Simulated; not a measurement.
Method: DFT PBE, scalar-relativistic, plane waves, PAW. All cells share a 420 eV cutoff and Γ-centred k meshes spaced at most about 0.3 Å⁻¹ (about 0.25 or finer for metals, 2π included). No spin polarisation in the final relaxations.

All energies are static (0 K, no zero-point motion).

Two relaxed structures of B6Ir:

1.

```yaml
crystal:
  lattice:
    - [4.82590, 0.00000, 0.00000]
    - [-2.41295, 4.17935, 0.00000]
    - [0.00000, 0.00000, 3.18498]
  atoms:
    - { symbol: B, position: [0.50000, 0.00000, 0.00000] }
    - { symbol: B, position: [0.00000, 0.50000, 0.00000] }
    - { symbol: B, position: [0.50000, 0.50000, 0.00000] }
    - { symbol: B, position: [0.50000, 0.00000, 0.50000] }
    - { symbol: B, position: [0.00000, 0.50000, 0.50000] }
    - { symbol: B, position: [0.50000, 0.50000, 0.50000] }
    - { symbol: Ir, position: [0.00000, 0.00000, 0.00000] }
```

2.

```yaml
crystal:
  lattice:
    - [-2.81329, 2.81329, 2.81329]
    - [2.81329, -2.81329, 2.81329]
    - [2.81329, 2.81329, -2.81329]
  atoms:
    - { symbol: B, position: [0.00000, 0.35764, 0.35764] }
    - { symbol: B, position: [0.00000, 0.64236, 0.64236] }
    - { symbol: B, position: [0.35764, 0.00000, 0.35764] }
    - { symbol: B, position: [0.64236, 0.00000, 0.64236] }
    - { symbol: B, position: [0.35764, 0.35764, 0.00000] }
    - { symbol: B, position: [0.64236, 0.64236, 0.00000] }
    - { symbol: Ir, position: [0.00000, 0.00000, 0.00000] }
```

Problem. Which form is favoured at zero pressure, and by what margin per atom?

Solution. Cell 1 is lower, by 203 meV/atom. Cell 1 has space group P6/mmm (No. 191), 9.2 Å³/atom and no gap on its mesh; cell 2 has space group Im-3m (No. 229), 12.7 Å³/atom and no gap. Counting B atoms around Ir (those within 1.25 times the shortest such distance or 1.15 times the sum of covalent radii, 1.27 where that leaves under three; a plus sign parts nearer from farther groups), cell 1 has Ir 6+12 and cell 2 has Ir 6. Cell 1 holds B–B chains (shortest 1.59 Å); cell 2 holds B–B pairs (shortest 1.60 Å). The denser one is the lower, and pressure would at first widen the difference. Even the lower one lies +1.00 eV/atom against the reference forms of the elements (uncorrected), so neither is stable at this level. Both come from invented guesses.

These runs have no spin–orbit coupling, which can matter for Ir. Cells relaxed within their symmetry can be saddle points.

Of two of the runs behind this (PBE cell relaxation; inputs of 7 atoms), the shorter took 41 s of wall time and the longer 94 s, on one thread of Intel Xeon at 2.5 GHz (Skylake/Cascade Lake). Launch command: `dft run input.yaml --threads 1 --pin off --max-ram 2560MiB --backend cpu --events-out ev --progress --plain --runs-dir out`. The hosts were shared, and the program was a development build.
